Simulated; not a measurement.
## Charge transition levels of H started in the widest void in zincblende BN

Supercell of 65 atoms (a = 7.212 Å, b = 7.212 Å, c = 7.212 Å, α = 90.00°, β = 90.00°, γ = 90.00°), the single k point (¼, ¼, ¼) without its symmetry partners, the program with PAW and plane waves, without spin–orbit coupling. Each charge state was relaxed with PBEsol; other functionals are single points on PBEsol atoms unless said otherwise; where several starts ran, each row takes the lowest. The valence top and gap of the host come from its small cell on a dense mesh, with the band extrema sought between the mesh points, lined up by the mean potential. Energies hold the monopole and alignment terms (assumed dielectric constant 7.1) and put the Fermi level at the host's valence top.

PBEsol (host gap 4.30 eV):

| charge | energy less that of q = +1 (eV) | moment (μB) | nearest atoms to the placed atom or the middle of the vacant sites (Å) |
| --- | --- | --- | --- |
| +1 | 0.000 | 0 (no spin) | N 1.04, B 1.40, N 1.65, B 1.84 |
| 0 | 3.090 | 1.0 | B 1.57, B 1.57, B 1.57, B 1.57 |
| −1 | 6.184 | 0 (no spin) | B 1.48, B 1.49, B 1.49, B 1.49 |

Problem. Where do the PBEsol transition levels lie? A level (q/q′) is [E(q′) − E(q)]/(q − q′).

Solution. Among the charges computed, from the valence top: (+1/0) at 3.09 eV; (0/−1) at 3.09 eV.

Problem. With a host gap of 5.80 eV, estimate where HSE06 (atoms relaxed with HSE06) puts the levels of the charges +1, 0, −1.

Solution. Among the charges computed, from the valence top: (+1/−1) at 4.08 eV. The state 0 is never the lowest among those computed.

HSE06 (atoms relaxed with HSE06) (host gap 5.80 eV):

```csv
charge,energy less that of q = +1 (eV),moment (μB),nearest atoms to the placed atom or the middle of the vacant sites (Å)
+1,0.000,0 (no spin),"N 1.01, B 1.40, N 1.71, B 1.85"
0,4.146,1.0,"B 1.57, B 1.57, B 1.57, B 1.57"
−1,8.154,0 (no spin),"B 1.47, B 1.48, B 1.49, B 1.49"
```

r²SCAN (host gap 5.01 eV):

```csv
charge,energy less that of q = +1 (eV),moment (μB),nearest atoms to the placed atom or the middle of the vacant sites (Å)
+1,0.000,0 (no spin),"N 1.04, B 1.40, N 1.65, B 1.84"
0,3.502,1.0,"B 1.57, B 1.57, B 1.57, B 1.57"
```

Problem. Where do the r²SCAN transition levels lie? A level (q/q′) is [E(q′) − E(q)]/(q − q′).

Solution. Among the charges computed, from the valence top: (+1/0) at 3.50 eV.

Semilocal functionals tend to spread a hole or an electron that a hybrid traps.

Each state relaxed from few starts and may have missed a lower structure; the structure can change with the charge, also beyond the atoms listed.

Two levels within 0.05 eV of each other coincide within the errors.

Hydrogen is amphoteric here: the positive state is favoured over the lower and middle part of the gap, and the negative one only when the Fermi level lies high in it. The polarity of the host shows in where each charge state binds. A proton seeks electron density and forms a short N–H bond using nitrogen valence electrons, whereas hydride is drawn to the electron-poor boron atoms. Its B–H distances are too long for ordinary two-centre bonds, which suggests largely electrostatic or multicentre bonding.

Neutral hydrogen gains from neither arrangement to the same extent. In HSE06 the relaxation of the two charged states outweighs the cost of pairing electrons, giving negative-U behaviour, as is common for interstitial hydrogen in semiconductors. PBEsol places the system at the border of this regime and doesn't settle the sign of U. The levels rise from PBEsol to HSE06 roughly with the gap, probably in large part because the hybrid lowers the valence top. Without a negative state, the r²SCAN data can't test whether the neutral state is skipped.

Cost: 19 of the runs behind this (inputs of 2 to 65 atoms) needed 0.5 s to 12 min of wall time each (median 9.1 s), on 7 to 8 threads of Arm Neoverse V2 (where recorded), plus one NVIDIA GB200 or GB300 GPU for 12 of the runs. Among them: PBEsol single point (3 runs, 2 to 12 atoms), 0.5 to 3.6 s each on 7 to 8 threads, plus one NVIDIA GB300 GPU for 2 of the runs; r2SCAN single point (5 runs, 2 to 65 atoms), 0.9 to 36 s each on 7 to 8 threads, plus one NVIDIA GB300 GPU for 2 of the runs; PBEsol relaxation (2 runs, 65 atoms), 3.9 to 4.9 s each on one NVIDIA GB200 or GB300 GPU, with 8 threads; HSE06 relaxation (5 runs, 64 to 65 atoms), 9.1 to 68 s each on 7 to 8 threads, plus one NVIDIA GB200 or GB300 GPU for 3 of the runs; HSE06 single point (3 runs, 2 to 12 atoms), 2.8 s to 12 min each on 7 to 8 threads, plus one NVIDIA GB300 GPU for 2 of the runs. Launch command of the longest: `dft run in.yaml --threads 8 --pin off --max-ram 118750MiB --runs-dir r --events-out ev --progress --plain --backend cuda --devices 0,`. Each time covers all that its run computed. Some machines were shared, and the program was a development build.
